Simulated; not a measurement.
## Polymorphs of Be2Zn3Te3

Method: DFT PBE, scalar-relativistic, plane waves, PAW. Settings: cutoff 420 eV, Γ-centred meshes spaced at most about 0.3 Å⁻¹, and about 0.25 Å⁻¹ or finer for metals (2π included), Gaussian smearing. No spin polarisation.

Formation energies are uncorrected and refer to the elements' standard structures at the same level.

All energies are static (0 K, no zero-point motion). Larger cells and other orderings weren't all tried, so the list isn't exhaustive. Spin–orbit coupling, which can matter for Te, is left out. The reference form of Te is held partly by dispersion forces, which this level lacks.

Invented guesses were relaxed alike, and ends that match in structure were merged. ΔE counts from the first row. Coordination counts Te atoms around Be and Zn (those within 1.25 times the shortest such distance or 1.15 times the sum of covalent radii; the shortest distance is added where it is long for a bond; a slash parts the counts of unlike sites). The ends were matched against large subsets of the Crystallography Open Database and the Materials Project, so a missing match doesn't prove that a structure is unreported.

```
#                         reached from  type and space group  atoms  Å³/atom             coordination  ΔE (meV/atom)  gap on mesh (eV)  in databases
1  a cell proposed by chemical analogy        P3m1 (No. 156)      8     23.0             Be 4, Zn 1/3              0              0.00      no match
2  a cell proposed by chemical analogy       P-4m2 (No. 115)      8     25.2  Be 4, Zn 2/8 from 4.4 Å             71              0.00      no match
3                          random cell         Cmmm (No. 65)      8     29.1               Be 2, Zn 2            255              0.00      no match
```

The lowest: Space group P3m1 (No. 156), trigonal, a = 4.081 Å, c = 12.759 Å. Be on its first site is surrounded by 4 Te at 2.47–2.48 Å; Be on its second site has 4 Te at 2.48 Å; around Zn on its first site lie 3 Zn at 2.48 Å, 1 Te at 2.70 Å and 3 Zn at 3.16 Å; Zn on its second site has 3 Zn at 2.71 Å, 3 Te at 2.77 Å and 3 Zn at 3.16 Å; Te on its first site has 4 Be at 2.47–2.48 Å; 3 more sites not described. Its energy over the elements is −0.14 eV/atom. A negative formation energy is needed for stability but isn't enough: competing phases decide. An observed structure of this formula, if there is one, may be missing.

```cif
data_structure
_symmetry_space_group_name_H-M 'P3m1'
_symmetry_Int_Tables_number 156
_cell_length_a 4.0805
_cell_length_b 4.0805
_cell_length_c 12.7591
_cell_angle_alpha 90.000
_cell_angle_beta 90.000
_cell_angle_gamma 120.000
_cell_volume 183.99
loop_
_atom_site_label
_atom_site_type_symbol
_atom_site_symmetry_multiplicity
_atom_site_Wyckoff_symbol
_atom_site_fract_x
_atom_site_fract_y
_atom_site_fract_z
_atom_site_occupancy
Be1 Be 1 b 0.33333 0.66667 0.42430 1
Be2 Be 1 a 0.00000 0.00000 0.17083 1
Zn1 Zn 1 c 0.66667 0.33333 0.69696 1
Zn2 Zn 1 b 0.33333 0.66667 0.86258 1
Zn3 Zn 1 a 0.00000 0.00000 0.75791 1
Te1 Te 1 b 0.33333 0.66667 0.23082 1
Te2 Te 1 a 0.00000 0.00000 0.97626 1
Te3 Te 1 c 0.66667 0.33333 0.48535 1
```

The second: Space group P-4m2 (No. 115), tetragonal, a = 4.079 Å, c = 12.112 Å. Be has 4 Te at 2.46–2.47 Å; Zn on a site of symmetry 2mm has 2 Zn at 2.56 Å and 2 Te at 2.69 Å; around Zn on a site of symmetry -4m2 lie 4 Zn at 2.56 Å; Te on a site of symmetry 2mm is surrounded by 2 Be at 2.46 Å and 2 Zn at 2.69 Å; 1 more site not described. Counting Te atoms around Be and Zn, the first has Be 4, Zn 1/3 and the second has Be 4, Zn 2/8 from 4.4 Å. Cells relaxed within their symmetry can be saddle points.

```
CELL_PARAMETERS angstrom
4.07920 0.00000 0.00000
0.00000 4.07920 0.00000
0.00000 0.00000 12.11216
ATOMIC_POSITIONS crystal
Be 0.50000 0.00000 0.88496
Be 0.00000 0.50000 0.11504
Zn 0.00000 0.50000 0.62750
Zn 0.00000 0.00000 0.50000
Zn 0.50000 0.00000 0.37250
Te 0.50000 0.50000 0.77197
Te 0.00000 0.00000 0.00000
Te 0.50000 0.50000 0.22803
```

Some structure types and database cells were kept out of the candidates from the start, so a known form may be missing.
